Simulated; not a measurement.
## Structures of LiAuS₂: which is lowest?

Plane-wave DFT with scalar-relativistic PAW potentials, cutoff 420 eV, Γ-centred meshes chosen by cell and gap, Gaussian smearing with energies taken to zero width. Every cell was relaxed (cell and atoms) in a run of its own, within the symmetry of its start. Functional: PBE.

Relaxed structures (starts from databases or built by putting these elements on another compound's sites):
A. P6_3/mmc, 8 atoms in the computed cell, a = 3.718 Å, c = 12.204 Å; sites (symmetry × multiplicity) Li -6m2 × 2, S 3m. × 4, Au -3m. × 2; start: built
B. I4/mcm, 8 atoms in the computed cell, a = 6.447 Å, c = 7.165 Å; sites (symmetry × multiplicity) Li 422 × 4, S m.2m × 8, Au -42m × 4; start: built
C. R-3m, 4 atoms in the computed cell, a = 3.725 Å, c = 17.684 Å; sites (symmetry × multiplicity) Li -3m × 3, S 3m × 6, Au -3m × 3; start: built

Question: Rank them by energy. Could pressure change the order?

Answer:
| structure | group | E − E(lowest) (meV/atom) | V (Å³/atom) | gap on mesh (eV) |
| --- | --- | --- | --- | --- |
| C | R-3m | 0.0 | 17.71 | 0.00 |
| A | P6_3/mmc | 25.6 | 18.26 | 0.00 |
| B | I4/mcm | 151 | 18.61 | 0.00 |

C is lowest, 26 meV/atom under A. The lowest is also the densest of these, so pressure wouldn't bring one of the others in at first order. Other structures may lie lower than all of these, and vibrations aren't counted.

Spin-orbit coupling is left out, which matters for the bands of heavy elements.

Run times: 3 timed runs behind this (PBE cell relaxation; inputs of 4 to 8 atoms) needed 63 s to 2 min of wall time each, on one thread of Arm Neoverse V1. Launch command: `dft run input.yaml --threads 1 --pin off --max-ram 2560MiB --backend cpu --events-out ev --progress --plain --runs-dir out`. The hosts were shared with other jobs. The program was a development build.
